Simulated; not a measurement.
An SCF start of VO2 that doesn't converge

We look at VO2: a test cell of our own (not relaxed), with 6 atoms per cell.

```yaml
crystal:
  lattice:
    - [4.55000, 0.00000, 0.00000]
    - [0.00000, 4.55000, 0.00000]
    - [0.00000, 0.00000, 2.85000]
  atoms:
    - { symbol: V, position: [0.00000, 0.00000, 0.00000] }
    - { symbol: V, position: [0.50000, 0.50000, 0.50000] }
    - { symbol: O, position: [0.30000, 0.30000, 0.00000] }
    - { symbol: O, position: [0.70000, 0.70000, 0.00000] }
    - { symbol: O, position: [0.80000, 0.20000, 0.50000] }
    - { symbol: O, position: [0.20000, 0.80000, 0.50000] }
```

Atoms are numbered from 1 in the order listed.

The calculation used DFT, r2SCAN, PAW (an earlier, harder data set), plane waves, scalar-relativistic.

- Plane-wave cutoff: 1050 eV
- k-point mesh: 3×3×4 (Γ-centred)
- Occupations: Fermi–Dirac smearing, 0.1 eV
- Valence electrons: 50

Site moments are integrals over atomic spheres and don't add up to the total.

A semilocal functional without U tends to delocalise d and f electrons, and can give a metal where the real compound is an insulator.

The mesh is coarse, so energy differences (and at times their sign) aren't converged.

Start: plain SCF [V1 1.00, V2 -1.00 μB].

```
iteration  Harris–Foulkes energy + 8113 (eV)  largest residual (eV)  M (μB)  absolute moment (μB)
        1                             0.5420               6.30e+00    0.00                  1.61
        2                             0.2970               1.00e+00    0.00                  1.66
        3                             0.2260               4.00e-01    0.00                  1.67
        5                             0.1470               3.20e-01    0.00                  1.67
       15                             0.1090               4.00e-03    0.01                  1.78
       25                             0.1170               5.00e-04   -0.03                  1.81
       35                             0.1190               7.90e-04    0.00                  1.83
       45                             0.1200               2.00e-03    0.00                  1.84
       55                             0.1220               5.00e-03    0.00                  1.85
       65                             0.1160               1.00e-03    0.00                  1.80
       75                             0.1170               5.00e-04    0.00                  1.81
       85                             0.1190               1.00e-03    0.00                  1.83
       95                             0.1190               5.00e-04    0.01                  1.83
      100                             0.1230               6.30e-03    0.01                  1.85
```

The run ends with: did not converge after 100 iterations: tau_residual = 6.15e-3 (threshold 1.00e-7), under the density mixer `broyden`, which `scf.mixing.algorithm: auto` chose by the deck's other keys (type `scf.mixing.algorithm: broyden` to keep it) [...]

Q: What does the history show, and how can a result be had?

A: The residual first falls (from 6.3e+00 eV) and then wanders between 5e-04 and 6e-03 eV without settling. Other starts of the same cell converge: default search for lower states [V1 1.00, V2 -1.00 μB] in 67 iterations (ferromagnetic with opposed moments on main-group atoms, the lowest found); Broyden mixing, scf.mixing.negative_modes set to turned, plain SCF [V1 1.00, V2 -1.00 μB] in 30 iterations (antiferromagnetic, 40.9 meV/atom above the lowest found).

Timing: 3 timed runs behind this (inputs of 6 atoms; 1 unconverged or failed) lasted 11 to 78 s of wall time each, on 4 threads (processor not recorded). The program was a development build.
